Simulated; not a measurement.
The elements of this relaxed trial crystal are hidden behind letters.

```
lattice vectors (Å)
   3.7316    0.0000    0.0000
  -1.8658    3.2317    0.0000
   0.0000    0.0000   15.3188
fractional positions
X 0.6667 0.3333 0.5923
X 0.3333 0.6667 0.4077
X 0.6667 0.3333 0.1889
X 0.3333 0.6667 0.8111
Z 0.0000 0.0000 0.0000
Q 0.0000 0.0000 0.5000
```

Theory: DFT PBE, scalar-relativistic, plane waves, PAW. Settings of the last relaxation (6-atom cell): 420 eV, 12×12×2 k points, Gaussian smearing of 0.10 eV, no spin polarisation.

```
Space group                                : P-3m1 (No. 164)
Conventional cell                          : a = 3.732 Å, c = 15.319 Å
Volume per atom                            : 30.79 Å³
Density                                    : 5.94 g/cm³
Energy over the elements                   : −0.85 eV/atom
Gap on the 12×12×2 mesh of the 6-atom cell : 0 eV (a metal)
```

Energies are uncorrected and count from the elements' standard states at the same level.

**Question.** X is a lanthanide, Z is a d-block element of period 5 and Q is a p-block element of period 2. Which elements are they?

**Answer.** X = La, Z = Y, Q = O, so the formula is La4YO. Density times volume gives a mean mass of 5.94 × 30.79/1.6605 = 110.1 u per atom, and this set has 110.1 u. La on its first site is surrounded by 3 O at 2.58 Å, 9 La at 3.56–3.73 Å and 3 La at 3.98 Å; Y is surrounded by 6 La at 3.61 Å and 6 Y at 3.73 Å; around O lie 6 La at 2.58 Å; 1 more site not described. Other sets within the hints have nearly the same mass, so mass alone doesn't settle it; this one was computed.

The cell is a metal run without spin; a magnetic state may lie lower. A later test with randomly moved atoms came back to the same energy, though modes that don't fit the test's cell weren't probed. Another cell of the same search, in I4/m, lies 58 meV/atom lower, so this cell isn't the stable form at this level.

Cost: 3 of the runs behind this (PBE cell relaxation; inputs of 6 atoms) needed 10 s to 1.7 min of wall time each, on one thread of AMD EPYC 9R45 (Zen 5). Launch command: `dft run input.yaml --threads 1 --pin off --max-ram 2560MiB --backend cpu --events-out ev --progress --plain --runs-dir out`. The hosts were shared, and the program was a development build.
